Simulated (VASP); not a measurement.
# CdPd3O4 (P1) in VASP: notebook, part 2 of 2

VASP 6.6.1. The steps go on from the part before.

## 3. Single point, PBE

INCAR reads:

```
SYSTEM = CdPd3O4
PREC = Accurate
ENCUT = 520
EDIFF = 1E-7
ISMEAR = -1
SIGMA = 0.1
LREAL = Auto
LASPH = .TRUE.
NELM = 100
ALGO = Fast
ISIF = 2
LWAVE = .FALSE.
LCHARG = .TRUE.
GGA = PE
LELF = .TRUE.
LVHAR = .TRUE.
NBANDS = 80
```

KPOINTS reads:

```
regular mesh
0
G
  3 3 3
  0 0 0
```

POSCAR reads:

```
CdPd3O4
1.0
    5.7395160000     -0.0246400000     -0.0284340000
   -0.0246400000      5.7085910000      0.0151010000
   -0.0284340000      0.0151010000      5.6691700000
Cd Pd O
2 6 8
Direct
    0.9833403985      0.0069370957      0.0304923902
    0.4733812095      0.5230341706      0.4476494412
    0.2738867187     -0.0000550264      0.5163030084
    0.4774516663      0.7393101813      0.0005934798
    0.7357409755     -0.0005491046      0.5276651346
    0.4843954586      0.2573397599      0.9906672781
    0.0010866223      0.5068396907      0.7587098483
    0.9725462686      0.4864401259      0.2441437897
    0.2433796062      0.2279822706      0.2500056438
    0.2686441107      0.7767095887      0.7607458473
    0.7533527210      0.7517406193      0.2379231521
    0.7479863677      0.2678535136      0.7984389934
    0.7418419854      0.7378236891      0.7492427744
    0.7003469908      0.2305188763      0.2671721964
    0.2514500012      0.2928584540      0.7578698952
    0.2058135106      0.7945055455      0.2549525368
```

Potentials or basis: VASP PAW PBE potentials, release 64 (Cd, Pd, O).

Started as:

```sh
cat potpaw_PBE.64/Cd/POTCAR potpaw_PBE.64/Pd/POTCAR potpaw_PBE.64/O/POTCAR > POTCAR
mpirun -np 1 vasp_std > vasp.out
```

OUTCAR:

```text
SYSTEM = CdPd3O4
   PREC = Accurate
   ENCUT = 520
   EDIFF = 1E-7
   ISMEAR = -1
   LREAL = Auto
   LASPH = .TRUE.
   NELM = 100
   ISIF = 2
   GGA = PE

 ion  position               nearest neighbor table
   1  0.983  0.007  0.030-  16 2.17  11 2.29   9 2.31  12 2.40  14 2.48  13 2.60  10 2.62  15 2.72
                             8 3.00   5 3.17   5 3.17   8 3.20   3 3.21   6 3.21   6 3.22   7 3.24
   2  0.473  0.523  0.448-  14 2.37  11 2.38   9 2.41  16 2.44  15 2.54  10 2.59  13 2.60   4 2.81
                             3 2.99   6 3.01   8 3.09   8 3.11   5 3.13   3 3.21   7 3.25   4 3.38
   3  0.274  1.000  0.516-  10 1.88  16 1.93   9 2.00  15 2.17   5 2.65   2 2.99   5 3.09   1 3.21
                             2 3.21   6 3.29   4 3.32   1 3.37
[... 1376 lines left out ...]
  external PRESSURE =     182.9772107 kB  Pullay stress =       0.0000000 kB

 VOLUME and BASIS-vectors are now :
 -----------------------------------------------------------------------------
  energy-cutoff  :      520.00
  volume of cell :      185.74
      direct lattice vectors                 reciprocal lattice vectors
     5.739516000 -0.024640000 -0.028434000     0.174238257  0.000749758  0.000871903
    -0.024640000  5.708591000  0.015101000     0.000749758  0.175179035 -0.000462865
    -0.028434000  0.015101000  5.669170000     0.000871903 -0.000462865  0.176398270

 POSITION                                       TOTAL-FORCE (eV/Angst)
 -----------------------------------------------------------------------------------
      5.64286      0.01583      0.14501        -0.630072      0.430235     -1.216354
      2.69136      2.98088      2.53224         0.072225     -0.416979      1.041507
      1.53266      5.70932      2.93432        -1.447814      3.341035     -0.310262
      2.72211      4.20866      0.00095         3.319328      1.039701      2.202782
      4.18317      5.69530      2.98560         0.704309      0.145499     -0.868887
      2.74569      1.47207      5.60637        -0.590949     -0.320681      3.842397
[... 8 lines left out ...]
      1.41444      1.67706      4.29377         0.692305     -2.046480     -2.376277
      1.15444      4.53429      1.45151         0.921923     -3.113595     -1.011970
 -----------------------------------------------------------------------------------
    total drift:                               -0.011998     -0.004786     -0.007490

  FREE ENERGIE OF THE ION-ELECTRON SYSTEM (eV)
  ---------------------------------------------------
  free  energy   TOTEN  =       -78.9007558906 eV

  energy  without entropy=      -78.7897639339  energy(sigma->0) =      -78.84525991
```

Wall time 2.8 min (1 thread of Intel Xeon 6975P-C (Granite Rapids), shared host); peak memory 0.36 GiB.

Results:

```yaml
Free_energy: -78.9008 eV
Pressure: 18.3 GPa
Largest_force: 4.279 eV/Å
Band_gap_on_the_k_mesh: 0.01 eV, indirect (least direct gap 0.07 eV)
```

Forces on the atoms (eV/Å):
```
Cd  -0.630  0.430 -1.216
Cd   0.072 -0.417  1.042
Pd  -1.448  3.341 -0.310
Pd   3.319  1.040  2.203
Pd   0.704  0.145 -0.869
Pd  -0.591 -0.321  3.842
Pd  -0.880  2.244 -0.127
Pd   1.033 -0.003  0.988
O   -0.886  1.423 -0.207
O   -3.559 -2.136 -1.038
O   -1.276  0.101  0.780
O    1.504 -1.504 -2.593
O   -0.431 -0.409  0.797
O    1.453  1.225  0.096
O    0.692 -2.046 -2.376
O    0.922 -3.114 -1.012
```

Stress tensor (GPa, compression positive):
```
19.07 -2.64  4.43
-2.64 15.66 -5.12
 4.43 -5.12 20.16
```

Levels at points of the mesh, in eV from the valence-band top:
| k point | band 63 | band 64 | band 65 | band 66 | band 67 | band 68 | band 69 | band 70 |
| --- | --- | --- | --- | --- | --- | --- | --- | --- |
| (0.00, 0.00, 0.00) | -0.82 | -0.68 | -0.05 | 0.00 | 0.07 | 0.22 | 1.29 | 1.44 |

Caveat: so large a pressure means that the cell lies far from this level's equilibrium, or that cutoff or potentials fall short; an odd mesh through Γ misses points on the zone boundary, where band edges often lie; forces of over 1 eV/Å show positions far from the minimum, so gaps and moduli don't describe the material at rest.

## 4. Single point, PBE

INCAR reads:

```
PREC     = Accurate       # precision mode
ENCUT    = 520            # plane-wave cutoff, eV
EDIFF    = 1E-6           # SCF threshold, eV
ISMEAR   = -1             # smearing method
SIGMA    = 0.1            # smearing width, eV
LREAL    = Auto         
LASPH    = T              # aspherical terms in the spheres
NELM     = 100            # most SCF steps
ALGO     = Fast           # electronic algorithm
ISIF     = 2              # what is computed and relaxed
LWAVE    = F              # write WAVECAR
LCHARG   = F              # write CHGCAR
GGA      = PE             # functional
NBANDS   = 80             # bands
```

KPOINTS reads:

```
Automatic mesh
0
Gamma
  3 3 3
```

POSCAR reads:

```
CdPd3O4
1.0
    5.7395160000     -0.0246400000     -0.0284340000
   -0.0246400000      5.7085910000      0.0151010000
   -0.0284340000      0.0151010000      5.6691700000
Cd Pd O
2 6 8
Direct
    0.9812791438      0.0052277549      0.0326206035
    0.4704662700      0.5235291719      0.4512529037
    0.2699908495      0.0025019669      0.5122090425
    0.4876593378      0.7390840673      0.0033952408
    0.7367033234     -0.0041744798      0.5187582064
    0.4870300701      0.2576934999      0.9948762841
   -0.0084935887      0.5020875148      0.7513707421
    0.9773886848      0.4903583966      0.2472238736
    0.2357552750      0.2117726250      0.2530103149
    0.2531553110      0.7697966644      0.7594488291
    0.7589482985      0.7702503441      0.2475534135
    0.7681846588      0.2696908945      0.8043875841
    0.7169716913      0.7427093899      0.7663759807
    0.6947533428      0.2296197685      0.2707355977
    0.2666990821      0.2989999276      0.7500278037
    0.1978514662      0.7910364928      0.2573509467
```

Started as:

```sh
cat potpaw_PBE.64/Cd/POTCAR potpaw_PBE.64/Pd/POTCAR potpaw_PBE.64/O/POTCAR > POTCAR
mpirun -np 1 vasp_std > vasp.out
```

Wall time 2.4 min (1 thread of Intel Xeon 6975P-C (Granite Rapids), shared host); peak memory 0.35 GiB.

It converged, with:

```yaml
Free_energy: -78.8781 eV
Pressure: 18.1 GPa
Largest_force: 3.748 eV/Å
Band_gap_on_the_k_mesh: none (metal or under the smearing width)
```

Forces in eV/Å, atoms in the order of the input:
```
Cd  -0.337  0.540 -1.840
Cd   0.064 -0.342  0.883
Pd  -1.345  1.457  1.520
Pd  -1.074  1.445  2.266
Pd   0.159  0.529  1.318
Pd  -0.102 -0.457  2.834
Pd   0.957  3.445  0.431
Pd   0.119 -0.173  0.967
O   -0.421  2.908 -1.532
O   -1.551 -1.305  0.019
O   -1.257 -1.407  0.063
O   -0.950 -3.119 -1.817
O    2.272 -0.840 -1.600
O    1.823  1.821  0.027
O   -0.197 -1.394 -2.537
O    1.842 -3.106 -1.002
```

Stress tensor (GPa, compression positive):
```
17.34  0.99  2.33
 0.99 17.16 -5.61
 2.33 -5.61 19.90
```

Levels at points of the mesh, in eV from the Fermi level:
```
           k point  band 62  band 63  band 64  band 65  band 66  band 67  band 68  band 69  band 70  band 71
(0.00, 0.00, 0.00)    -0.93    -0.89    -0.66    -0.03    -0.02     0.08     0.28     1.17     1.40     1.82
```

Caveat: the k mesh is coarse (spacing up to 0.37 Å⁻¹), so the values aren't converged; so large a pressure means that the cell lies far from this level's equilibrium, or that cutoff or potentials fall short; forces of over 1 eV/Å show positions far from the minimum, so gaps and moduli don't describe the material at rest.
